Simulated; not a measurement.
Theory: DFT PBE, scalar-relativistic, plane waves, PAW. All cells share a 420 eV cutoff and Γ-centred k meshes spaced at most about 0.3 Å⁻¹ (about 0.25 or finer for metals, 2π included). No spin polarisation.

All energies are static (0 K, no zero-point motion).

Two forms of BeB were relaxed alike.

1.

Space group R3m:H (No. 160). a = 2.298 Å, b = 2.298 Å, c = 10.065 Å, α = 90.00°, β = 90.00°, γ = 120.00°
```csv
atom,site,symmetry,x,y,z
Be,3a,3m,0.6667,0.3333,0.3019
B,3a,3m,0.6667,0.3333,0.1148
```

2.

Space group Cmcm (No. 63). a = 2.995 Å, b = 6.724 Å, c = 2.922 Å, α = 90.00°, β = 90.00°, γ = 90.00°
| atom | site | symmetry | x | y | z |
| --- | --- | --- | --- | --- | --- |
| Be | 4c | m2m | 0.0000 | 0.1416 | 0.2500 |
| B | 4c | m2m | 0.0000 | 0.4371 | 0.2500 |

Task: Which would you expect to be lower, and how large is the difference?

Result: Cell 2 is lower, by 0.76 eV/atom. Cell 1 has space group R3m (No. 160), 7.7 Å³/atom and no gap on its mesh; cell 2 has the CrB type, space group Cmcm (No. 63), 7.4 Å³/atom and no gap. Counting B atoms around Be (those within 1.25 times the shortest such distance or 1.15 times the sum of covalent radii, 1.27 where that leaves under three), cell 1 has Be 4 and cell 2 has Be 7. Cell 2 holds B–B chains (shortest 1.69 Å); in cell 1 the shortest B–B distance is 2.30 Å. The denser one is the lower, and pressure would at first widen the difference. Even the lower one lies +0.07 eV/atom against the reference forms of the elements (uncorrected), so neither is stable at this level. Both come from invented guesses.

Cells relaxed within their symmetry can be saddle points.
